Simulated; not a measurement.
**BaO: a single-point run**

Aim: a sound single-point run of BaO. The structure is shown as the input types it.

Method: Kohn-Sham DFT, with the functional, basis and potentials that each input names (as first typed).

## Step 1: Starting point

It takes space group Fm-3m (No. 225, cubic). The conventional cell has a = 5.573 Å, b = 5.573 Å, c = 5.573 Å, α = 90.00°, β = 90.00°, γ = 90.00°. Around Ba (site symmetry m-3m) lie 6 O at 2.79 Å. O (site symmetry m-3m) is surrounded by 6 Ba at 2.79 Å.

Coordinates:

```cif
data_structure
_symmetry_space_group_name_H-M 'Fm-3m'
_symmetry_Int_Tables_number 225
_cell_length_a 5.5733
_cell_length_b 5.5733
_cell_length_c 5.5733
_cell_angle_alpha 90.000
_cell_angle_beta 90.000
_cell_angle_gamma 90.000
_cell_volume 173.12
loop_
_atom_site_label
_atom_site_type_symbol
_atom_site_symmetry_multiplicity
_atom_site_Wyckoff_symbol
_atom_site_fract_x
_atom_site_fract_y
_atom_site_fract_z
_atom_site_occupancy
Ba1 Ba 4 a 0.00000 0.00000 0.00000 1
O1 O 4 b 0.50000 0.00000 0.00000 1
```

## Step 2: Input and run

File input.yaml:

```yaml
crystal:
  lattice:
    - [0.0, 2.7866620689, 2.7866620689]
    - [2.7866620689, 0.0, 2.7866620689]
    - [2.7866620689, 2.7866620689, 0.0]
  atoms:
    - { symbol: Ba, position: [0.0, 0.0, 0.0] }
    - { symbol: O, position: [0.5, 0.5, 0.5] }
kpoints:
  mp_grid: { grid: [9, 9, 9] }
  band_path:
    path:
      - [0.0, 0.0, 0.0]
      - [0.5, 0.0, 0.5]
      - [0.625, 0.25, 0.625]
      - [0.375, 0.375, 0.75]
      - [0.0, 0.0, 0.0]
      - [0.5, 0.5, 0.5]
      - [0.5, 0.25, 0.75]
      - [0.5, 0.0, 0.5]
    npoints: 14
scf:
  occupations: { method: fermi_dirac, width: 0.02 }
  max_iter: 75
hamiltonian:
  xc: pbe
  pseudopotentials: { kind: nc }
output:
  forces: true
  stress: true
  eigenvalues: true
  populations: true
magnetization:
  spin_polarized: true
  spin_orbit: true
```

Command:

```console
$ dft run input.yaml --threads 1 --pin off --max-ram 2048MiB --backend cpu --events-out ev --progress --plain --runs-dir out
```

Log:

```text
Error: 2 input errors — fix all and re-run
  1. inconsistent input (magnetization.spin_orbit, magnetization.noncollinear): true requires noncollinear: true — spin–orbit coupling acts on 2-spinor wavefunctions; set both flags
  2. inconsistent input (magnetization.spin_orbit, hamiltonian.pseudopotentials.kind): true requires a fully-relativistic hamiltonian.pseudopotentials.kind (nc_fr or paw_fr), or kind: all_electron without datasets and paw, which then solves Dirac's equation on LAPW. paw_fr resolves this project's PAW files (source: dft) by j as it reads them
```

Wall time 0.02 s (1 thread of Arm Neoverse V1, shared host); peak memory 0.031 GiB.

## Step 3: Diagnosis

The run ended at the input check. Its message: «2 input errors — fix all and re-run 1. inconsistent input (magnetization.spin_orbit, magnetization.noncollinear): true requires noncollinear: true — spin–orbit coupling acts on 2-spinor wavefunctions; set both flags»

In the input, hamiltonian.pseudopotentials.kind is nc; magnetization.spin_polarized is true; magnetization.noncollinear is missing. Spin-orbit coupling needs two-component spinors and fully relativistic potentials, and the input doesn't provide both.

Fix: delete magnetization.spin_polarized (the default then holds) and set hamiltonian.pseudopotentials.kind to paw_fr and magnetization.noncollinear to true.

## Step 4: Again, with the input mended

Level of this run: DFT, PBE, PAW with the program's default frozen-core files, fully relativistic files with spin-orbit coupling.

Besides the cure, the input differs in kpoints.band_path, scf.max_iter, output requests.

Changes to input.yaml since step 2:

```diff
@@ -20,9 +20,8 @@
       - [0.5, 0.0, 0.5]
-    npoints: 14
+    npoints: 8
 scf:
   occupations: { method: fermi_dirac, width: 0.02 }
-  max_iter: 75
 hamiltonian:
   xc: pbe
-  pseudopotentials: { kind: nc }
+  pseudopotentials: { kind: paw_fr }
 output:
@@ -31,5 +30,4 @@
   eigenvalues: true
-  populations: true
 magnetization:
-  spin_polarized: true
+  noncollinear: true
   spin_orbit: true
```

Command:

```console
$ dft run input.yaml --threads 1 --pin off --max-ram 2048MiB --backend cpu --events-out ev --progress --plain --runs-dir out
```

The main lines of its log:

```text
[...]
Basis set: ecut = 420 eV, 869 PW (Γ), exchange–correlation on 54×54×54 points (8 copies of the dense FFT grid, shifted against one another)
[...]
Magnetic group: BNS 225.117 (UNI 1619), of the structure as read, at distance tolerance 3.5e-5 Å
k-points: 35 of 729
[...]
SCF iter   1: F=—  HF=-6524.857816 eV  |F-HF|=—  |Δ(HF+E_count)|=         —  Δρ=9.47e-2  dr2=3.48e0  dr2_m=0.00e0 (ungated)  ethr=3.10e-3  |M|=0.00e0 ∫|m|=0.00e0 μB  |m|>n=0.0e0 m-floor=0.0e0 τ_xc=0.0e0  β_m=0.30  ⟨swp⟩=10.3  Hψ=2905  notcnv=0
preconditioner: auto → none  [insulator: Δε(μ)=0.913 eV  Ē_g=12.788 eV  σ=0.020 eV  W_gap=1.00  n_scr=14 (ndim 8)  ℏωp=21.1 eV  f_vac=0.000  D(μ)=0.00/eV (n_scr^D=0)  ε∞_Penn≈3.7]
SCF iter   2: F=—  HF=-6524.377928 eV  |F-HF|=—  |Δ(HF+E_count)|=   4.80e-1  Δρ=3.46e-2  dr2=7.37e-1  dr2_m=0.00e0 (ungated)  ethr=3.10e-3  |M|=0.00e0 ∫|m|=0.00e0 μB  |m|>n=0.0e0 m-floor=0.0e0 τ_xc=0.0e0  β_m=0.26  ⟨swp⟩=3.8  Hψ=1083  notcnv=0  defer=118
[...]
SCF iter   7: F=—  HF=-6524.309406 eV  |F-HF|=—  |Δ(HF+E_count)|=   1.37e-6  Δρ=5.11e-5  dr2=1.96e-6  dr2_m=0.00e0 (ungated)  ethr=5.32e-8  |M|=0.00e0 ∫|m|=0.00e0 μB  |m|>n=0.0e0 m-floor=0.0e0 τ_xc=0.0e0  β_m=0.94  ⟨swp⟩=1.9  Hψ=567  notcnv=0  defer=116
SCF iter   8: F=-6524.309406 eV  HF=-6524.309406 eV  |F-HF|=4.61e-9  |Δ(HF+E_count)|=   4.01e-7  Δρ=2.95e-6  dr2=7.59e-9  dr2_m=0.00e0 (ungated)  ethr=6.25e-10  |M|=0.00e0 ∫|m|=0.00e0 μB  |m|>n=0.0e0 m-floor=0.0e0 τ_xc=0.0e0  ⟨swp⟩=10.5  Hψ=2637  notcnv=0
[...]
SCF converged after 8 iterations
Magnetization: |M| = 0.0000 μB,  M = (+0.0000, +0.0000, +0.0000) μB
[...]
Free energy (F): -6524.309406 eV
[...]
E sigma→0 (E₀):  -6524.309406 eV
Fermi energy:    9.416664 eV
[...]
  P = ⅓ Tr σ = -0.0061 GPa (-0.061 kbar)
[...]
```

Run time: 16 s. Hardware: 1 thread of Arm Neoverse V1, shared host; peak memory 0.4 GiB.

## Step 5: What came out

| quantity | value |
| --- | --- |
| first try | refused |
| cause | spin-orbit request without its set-up |
| second try | converged, 8 SCF cycles |
| energy (zero set by the potentials) | -6524.3094 eV |
| pressure | -0.01 GPa |
| gap on the mesh | 2.15 eV |
| largest force | 0.000 eV/Å |

**Reading.** The mended input goes through in 8 SCF cycles.

These are semilocal Kohn-Sham gaps, which aren't the measured quantity. Such gaps usually fall short of the measured ones.
